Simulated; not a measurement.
Method: DFT PBE, scalar-relativistic, plane waves, PAW. All cells share a 420 eV cutoff and Γ-centred k meshes spaced at most about 0.3 Å⁻¹ (2π included). No spin polarisation.

These are static total energies at zero pressure.

**Question.** Which of these relaxed structures of Be2ZnO3 is the lowest in energy?
A. Space group Imm2 (No. 44), orthorhombic, a = 2.839 Å, b = 8.648 Å, c = 4.135 Å. Be has 4 O at 1.65–1.70 Å; around Zn lie 4 O at 1.97–1.98 Å; O on a site of symmetry m is surrounded by 3 Be at 1.66–1.70 Å and 1 Zn at 1.98 Å; O on a site of symmetry mm2 has 2 Be at 1.65 Å and 2 Zn at 1.97 Å.
B. Space group P-3m1 (No. 164), trigonal, a = 2.724 Å, c = 6.907 Å. Be is surrounded by 6 O at 1.86–1.89 Å; around Zn lie 6 O at 2.11 Å; O on a site of symmetry 3m is surrounded by 3 Be at 1.86 Å and 3 Zn at 2.11 Å; around O on a site of symmetry -3m lie 6 Be at 1.89 Å.

**Answer.** A. The other, B, lies 0.44 eV/atom higher. Counting O atoms around Be and Zn (those within 1.25 times the shortest such distance or 1.15 times the sum of covalent radii, 1.27 where that leaves under three): A has Be 4, Zn 4; B has Be 6, Zn 6. Both come from invented guesses. Shaken at random and relaxed again, B falls into a cell with Be and Zn ordered on zinc blende sites, space group I-4m2 (No. 119), 0.41 eV/atom lower, so it is a saddle point or a shallow minimum. The lowest form computed isn't among them: it has Be and Zn ordered on wurtzite sites, space group Cmc2_1 (No. 36), 8.4 Å³/atom and lies 34 meV/atom below the best shown.

Cells without such a test can be saddle points. Some candidate types were left out of the draw beforehand, so a known form may be missing.
